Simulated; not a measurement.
# CeTe2 (UAs2 type): how the settings move a calculation

How sensitive is a calculation of CeTe2 (UAs2 type) to its settings? A reference run comes first, then three runs with altered input.

Program: an electronic-structure code. Level of theory: reference: DFT PBE, scalar-relativistic, plane waves, PAW. These are calculated values, not measurements.

1 further run of the same task is left out (set aside as unsound or not needed). Runs told in other sessions of the task aren't counted.

## (1) The system as given

It takes space group P4/nmm (No. 129, tetragonal). The conventional cell has a = 4.728 Å, b = 4.728 Å, c = 8.335 Å, α = 90.00°, β = 90.00°, γ = 90.00°. Ce (site symmetry 4mm) is surrounded by 9 Te at 2.92 to 3.70 Å. Te (site symmetry 4mm) is surrounded by 5 Ce at 3.55 to 3.70 Å. Te (site symmetry -4m2) has 4 Ce at 2.92 Å and 4 Te at 3.34 Å in its first shell of neighbours.

Coordinates:

```cif
data_structure
_symmetry_space_group_name_H-M 'P4/nmm:1'
_symmetry_Int_Tables_number 129
_cell_length_a 4.7279
_cell_length_b 4.7279
_cell_length_c 8.3354
_cell_angle_alpha 90.000
_cell_angle_beta 90.000
_cell_angle_gamma 90.000
_cell_volume 186.33
loop_
_atom_site_label
_atom_site_type_symbol
_atom_site_symmetry_multiplicity
_atom_site_Wyckoff_symbol
_atom_site_fract_x
_atom_site_fract_y
_atom_site_fract_z
_atom_site_occupancy
Ce1 Ce 2 c 0.50000 0.00000 0.20580 1
Te1 Te 2 c 0.50000 0.00000 0.64970 1
Te2 Te 2 a 0.00000 0.00000 0.00000 1
```

## (2) Reference

Input file input.yaml:

```yaml
crystal:
  lattice:
    - [4.7279371651, 0.0, 0.0]
    - [0.0, 4.7279371651, 0.0]
    - [0.0, 0.0, 8.3354337465]
  atoms:
    - { symbol: Ce, position: [0.5, 0.0, 0.2058] }
    - { symbol: Ce, position: [0.0, 0.5, 0.7942] }
    - { symbol: Te, position: [0.5, 0.0, 0.6497] }
    - { symbol: Te, position: [0.0, 0.5, 0.3503] }
    - { symbol: Te, position: [0.0, 0.0, 0.0] }
    - { symbol: Te, position: [0.5, 0.5, 0.0] }
basis:
  ecutwfc: 420
  ecutrho_ratio: 4
kpoints:
  mp_grid: { grid: [6, 6, 4] }
hamiltonian:
  xc: pbe
scf:
  occupations: { method: gaussian, width: 0.05 }
output:
  forces: true
  stress: true
  eigenvalues: true
relax:
  f_tol: 0.015
  max_steps: 40
  cell: { stress_tol: 0.15, fix: [volume] }
```

On the command line:

```
dft run input.yaml --threads 8 --pin off --max-ram 12288MiB --backend cpu --events-out ev --progress --plain --runs-dir out
```

## (3) A run with other settings

Input file input.yaml:

```yaml
crystal:
  lattice:
    - [4.561479812886, 6.57625940506e-34, 0.0]
    - [6.57625940506e-34, 4.561479812886, 0.0]
    - [0.0, 0.0, 8.954886416674]
  atoms:
    - { symbol: Ce, position: [0.5, -4.50844208596e-37, 0.2672728393916] }
    - { symbol: Ce, position: [3.871956144413e-36, 0.5, 0.7327271606084] }
    - { symbol: Te, position: [0.5, 8.221276744986e-37, 0.6342459972362] }
    - { symbol: Te, position: [-8.380398230373e-36, 0.5, 0.3657540027638] }
    - { symbol: Te, position: [1.00776940745e-36, 3.447632183381e-37, -4.235978201125e-35] }
    - { symbol: Te, position: [0.5, 0.5, 1.193775674863e-34] }
basis:
  ecutwfc: 420
  ecutrho_ratio: 4
kpoints:
  mp_grid: { grid: [6, 6, 4] }
hamiltonian:
  xc: rpbe
  pseudopotentials: { kind: nc, accuracy: standard }
  hubbard: { sites: [{ species: Ce, l: f, u_eff: 6.0 }], double_counting: fll }
scf:
  occupations: { method: gaussian, width: 0.05 }
output:
  forces: true
  stress: true
```

## (5) Variant: xc pbesol

Input file input.yaml:

```yaml
crystal:
  lattice:
    - [4.561479812886, 6.57625940506e-34, 0.0]
    - [6.57625940506e-34, 4.561479812886, 0.0]
    - [0.0, 0.0, 8.954886416674]
  atoms:
    - { symbol: Ce, position: [0.5, -4.50844208596e-37, 0.2672728393916] }
    - { symbol: Ce, position: [3.871956144413e-36, 0.5, 0.7327271606084] }
    - { symbol: Te, position: [0.5, 8.221276744986e-37, 0.6342459972362] }
    - { symbol: Te, position: [-8.380398230373e-36, 0.5, 0.3657540027638] }
    - { symbol: Te, position: [1.00776940745e-36, 3.447632183381e-37, -4.235978201125e-35] }
    - { symbol: Te, position: [0.5, 0.5, 1.193775674863e-34] }
basis:
  ecutwfc: 420
  ecutrho_ratio: 4
kpoints:
  mp_grid: { grid: [6, 6, 4] }
hamiltonian:
  xc: pbesol
scf:
  occupations: { method: gaussian, width: 0.05 }
output:
  forces: true
  stress: true
```

## (6) Changed: dispersion d3bjatm

Input file input.yaml:

```yaml
crystal:
  lattice:
    - [4.561479812886, 6.57625940506e-34, 0.0]
    - [6.57625940506e-34, 4.561479812886, 0.0]
    - [0.0, 0.0, 8.954886416674]
  atoms:
    - { symbol: Ce, position: [0.5, -4.50844208596e-37, 0.2672728393916] }
    - { symbol: Ce, position: [3.871956144413e-36, 0.5, 0.7327271606084] }
    - { symbol: Te, position: [0.5, 8.221276744986e-37, 0.6342459972362] }
    - { symbol: Te, position: [-8.380398230373e-36, 0.5, 0.3657540027638] }
    - { symbol: Te, position: [1.00776940745e-36, 3.447632183381e-37, -4.235978201125e-35] }
    - { symbol: Te, position: [0.5, 0.5, 1.193775674863e-34] }
basis:
  ecutwfc: 420
  ecutrho_ratio: 4
kpoints:
  mp_grid: { grid: [6, 6, 4] }
hamiltonian:
  xc: pbe
  dispersion: d3bjatm
scf:
  occupations: { method: gaussian, width: 0.05 }
output:
  forces: true
  stress: true
  write_density: true
  write_potential: true
  elf: true
  volumetric_format: npy
```

(Steps that only read results are left out.)

Before running it: what results should come out? Wanted: for each run, ending; energy change; pressure; gap; force.

**Answer**, as computed:

```tsv
run	ending	energy change	pressure (GPa)	gap (eV)	force (eV/Å)	cycles	time
reference	converged	0	-0.8	0.00	0.00	-	30 s
1: xc rpbe, pseudopotentials.kind nc, pseudopotentials.accuracy standard, hubbard.sites [{species: Ce, l: f, u_eff: 6.0}], hubbard.double_counting fll	refused	-	-	-	-	-	0.03 s
2: xc pbesol	converged	not comparable	-3.8	0.00	0.03	10	3.4 s
3: dispersion d3bjatm	converged	-448.4 meV/atom (offset of the dispersion model)	-3.1	0.00	0.01	10	4.8 s
```

Times don't compare one to one where runs were asked for different outputs or read a saved state (see the inputs); cycles may leave out searches for a lower state.

What this shows: The pressure spans -3.8 to -0.8 GPa over the reference and the converged variants. The reference leaves spin out although Ce can carry a moment, so its state need not be the lowest. 1 of the 3 altered inputs did not end normally.

No run allows spin polarisation, though the cell holds Ce.
